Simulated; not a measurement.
A crystal relaxed with r2SCAN has space group Cm (No. 8) and a = 11.948 Å, b = 2.948 Å, c = 5.664 Å, β = 103.8°.

| atom | site | x | y | z |
| --- | --- | --- | --- | --- |
| Ga | 2a | 0.8427 | 0.5000 | 0.6836 |
| Al | 2a | 0.6570 | 0.0000 | 0.3144 |
| Al | 2a | 0.9121 | 0.0000 | 0.2075 |
| Al | 2a | 0.5922 | 0.5000 | 0.7970 |
| Xx | 2a | 0.5097 | 0.0000 | 0.7454 |
| Xx | 2a | 0.9949 | 0.5000 | 0.2572 |
| Xx | 2a | 0.8246 | 0.0000 | 0.4244 |
| Xx | 2a | 0.6700 | 0.5000 | 0.5616 |
| Xx | 2a | 0.6584 | 0.5000 | 0.1090 |
| Xx | 2a | 0.8383 | 0.0000 | 0.8998 |

With r2SCAN the valence top lies at M₂–D (0.17 of the way from M₂) and the conduction bottom at Γ, 4.76 eV higher; the smallest vertical gap, at Γ, is 5.02 eV. The HSE06 gap is indirect, 5.84 eV (M₂–D (0.17 of the way from M₂) to Γ), below the direct gap of 6.10 eV at Γ. Meshes: r2SCAN 8×8×6, HSE06 6×6×4.

Question: Which element is Xx?
A. O
B. S
C. Se
D. Te

Answer: A. Xx is O: Al3GaO6 on the sites of β-Ga2O3 (relaxed group Cm). Ga has 6 O at 1.93–2.06 Å; Al has 6 O at 1.88–2.01 Å; Al has 4 O at 1.76–1.79 Å; Al has 4 O at 1.76–1.80 Å; O has 2 Al at 1.76 Å and 1 Ga at 1.94 Å; O has 3 Al at 1.76–1.89 Å; O has 2 Al at 1.79–1.95 Å and 2 Ga at 2.06 Å; O has 3 Al at 1.80–2.01 Å and 1 Ga at 2.01 Å (further sites aren't listed).

Values at 0 K without nuclear motion; spin polarisation is off, and the phase may be a hypothetical one.

Where an edge lies off the special points, it is a point of the mesh or the k point where a search put PBE's edge or least direct gap, reused for the other functionals, whose own edges may lie a little apart.

The meshes of the hybrids are coarse, so their gaps aren't converged to the digits shown.

Cost: 6 timed runs behind this (inputs of 10 atoms) needed 12 s to 3.7 min of wall time each (median 68 s), on 4 threads of Arm Neoverse V2. Among them: PBE band structure, 12 s; r2SCAN single point, 28 s; PBE relaxation, 56 s; r2SCAN relaxation, 80 s; HSE06 single point, 3.5 min. Launch command: `dft run input.yaml --threads 4 --pin off --max-ram 6451MiB --backend cpu --events-out ev --progress --plain --runs-dir out`. Each time covers all that its run computed. The hosts were shared, so the times are rough. The program was a development build.
